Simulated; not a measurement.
Level of theory: DFT PBE, scalar-relativistic, plane waves, PAW. Settings of the last relaxation (10-atom cell): 420 eV, 12×12×12 k points, Gaussian smearing of 0.02 eV, no spin polarisation.

Energies over the elements count from the elements' standard structures at the same level, with no fitted energy shifts.

Q: Suggest a trial structure for a tetragonal semiconductor with formula Te₃Pb₅Se₂, with a gap near 0.5 eV, a formation energy near −0.45 eV/atom and a density near 7.85 g/cm³, in a cell of 10 atoms.

A: Te₃Pb₅Se₂, space group I4/mmm (No. 139). Te on a site of symmetry 4mm is surrounded by 6 Pb at 3.22–3.27 Å; Te on a site of symmetry 4/mmm has 6 Pb at 3.22–3.33 Å; Pb on a site of symmetry 4/mmm has 6 Te at 3.22–3.27 Å; around Se lie 6 Pb at 3.06–3.23 Å; 2 more sites not described.

```xyz
10
Lattice="-2.2799 2.2799 16.0490 2.2799 -2.2799 16.0490 2.2799 2.2799 -16.0490" Properties=species:S:1:pos:R:3 pbc="T T T"
Te    0.0000    0.0000    3.2693
Te    0.0000    0.0000   28.8287
Te    0.0000    0.0000   16.0490
Pb    0.0000    0.0000    0.0000
Pb    0.0000    0.0000   19.3767
Pb    0.0000    0.0000    6.5333
Pb    0.0000    0.0000   25.5647
Pb    0.0000    0.0000   12.7213
Se    0.0000    0.0000   22.5009
Se    0.0000    0.0000    9.5971
```

- Volume per atom: 33.37 Å³
- Density: 7.85 g/cm³
- Formation energy: −0.452 eV/atom
- Gap on the 12×12×12 mesh of the 10-atom cell: 0.54 eV

The structure comes from a generated guess, relaxed at this level; another structure or a mixture of phases may lie lower. The answer needn't be unique; the calculation gave this one.

These runs have no spin–orbit coupling, which can matter for Pb and Te. Kohn–Sham gaps at this level usually fall short of measured ones. The missing spin–orbit coupling can work the other way here. The reference forms of Se and Te are held partly by dispersion forces, which this level lacks. A later test with randomly moved atoms ended 3 meV/atom lower, in Imm2 at a loose tolerance, which is no clear verdict on its stability.

Wall-clock times with 10 atoms in the input, where recorded: PBE single point, 19 s; PBE cell relaxation (2 runs), 90 s to 7.8 min each. They ran on 4 threads of Intel Xeon at 2.7 GHz. Launch command: `dft run input.yaml --threads 4 --pin off --max-ram 8192MiB --backend cpu --events-out ev --progress --plain --runs-dir out`. Each time covers all that its run computed. The hosts were shared with other jobs. The program was a development build.
